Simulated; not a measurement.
# LaAs: the band gap up the ladder of functionals

An exercise on one series of results from a longer session: the logs are not shown, and one member is left open.

Code: an electronic-structure code. PAW datasets, plane waves. No spin polarisation. The prototype was imposed, so other structures may be more stable.

### The system as given

The cell was relaxed beforehand with r2SCAN.

The symmetry is F-43m (No. 216, cubic); a = 6.800 Å in the conventional setting, 39.31 Å³ an atom. Near La stand 4 As at 2.94 Å; near As stand 4 La at 2.94 Å.

Coordinates:

Space group F-43m (No. 216). a = 6.800 Å, b = 6.800 Å, c = 6.800 Å, α = 90.00°, β = 90.00°, γ = 90.00°
```
atom  site  symmetry       x       y       z
  La    4a      -43m  0.0000  0.0000  0.0000
  As    4d      -43m  0.2500  0.2500  0.7500
```

Set-up of the first run:

input.yaml reads:

```yaml
crystal:
  lattice:
    - [0.0, 3.4001315604, 3.4001315604]
    - [3.4001315604, 0.0, 3.4001315604]
    - [3.4001315604, 3.4001315604, 0.0]
  atoms:
    - { symbol: La, position: [0.0, 0.0, 0.0] }
    - { symbol: As, position: [0.25, 0.25, 0.25] }
kpoints:
  mp_grid: { grid: [6, 6, 6] }
  band_path:
    path:
      - [[0.0, 0.0, 0.0], [-0.5, -0.5, -2.739593110459e-34], [-0.375, -0.375, 0.25]]
      - [[-0.375, 2.403977590146e-17, 0.375], [0.0, 0.0, 0.0], [6.01327249713e-18, 6.01327249713e-18, 0.5], [-0.5, -0.25, 0.25], [-0.5, -0.5, -2.739593110459e-34]]
    npoints: 10
hamiltonian:
  xc: pbe
scf:
  occupations: { method: fermi_dirac, width: 0.02 }
  n_extra_bands: 4
output:
  forces: true
  stress: true
  eigenvalues: true
```

On the command line:

```
> dft run input.yaml --threads 2 --pin off --max-ram 2211MiB --backend cpu --events-out ev --progress --plain --runs-dir out
```

Steps of the session up to this table: PBE band path; Single point with r2SCAN; HSE06; Single point with PBE+SOC; PBE0; LDA at the same geometry; DDH-PBE0; HSE06+SOC at the same geometry; Hartree-Fock; LC-ωPBE.

One of the session's tables, all rows but one given; the rest of the session is left out.

```
       level  gap (eV)
         PBE      1.44
      r2SCAN      1.68
       HSE06      2.01
     PBE+SOC      1.36
        PBE0      2.66
         LDA         ?
    DDH-PBE0      2.02
   HSE06+SOC      1.91
Hartree-Fock      7.04
     LC-ωPBE      6.34
```

Estimate the missing values for LDA.

The run gave: gap (eV): 1.33. In the column «gap (eV)» it is the lowest.

Meshes: PBE 6×6×6, r2SCAN 6×6×6, HSE06 4×4×4, PBE+SOC 6×6×6, PBE0 4×4×4, LDA 6×6×6, DDH-PBE0 4×4×4, HSE06+SOC 4×4×4, Hartree-Fock 4×4×4, LC-ωPBE 4×4×4.

PBE reaches 72 % of the HSE06 value, and r2SCAN 84 %. PBE0 lies 0.65 eV above HSE06, which differs from it by screening the long-range exchange.

Limits of these values: Warnings in the runs' records: stress exchange threshold loose, stress scf threshold loose.

Time and hardware: 10 timed runs behind this (inputs of 2 atoms) took 2.2 s to 4.4 min of wall time each (median 42 s), on 2 threads of Arm Neoverse V1. Of these: LDA single point, 2.2 s; PBE band structure, 3.4 s; r2SCAN single point, 4.3 s; LC-wPBE single point, 35 s; HSE06 single point, 49 s; PBE0 single point, 50 s. The times give a sense of scale, and aren't a controlled comparison. The hosts were shared, so the times are rough. The program was a development build.
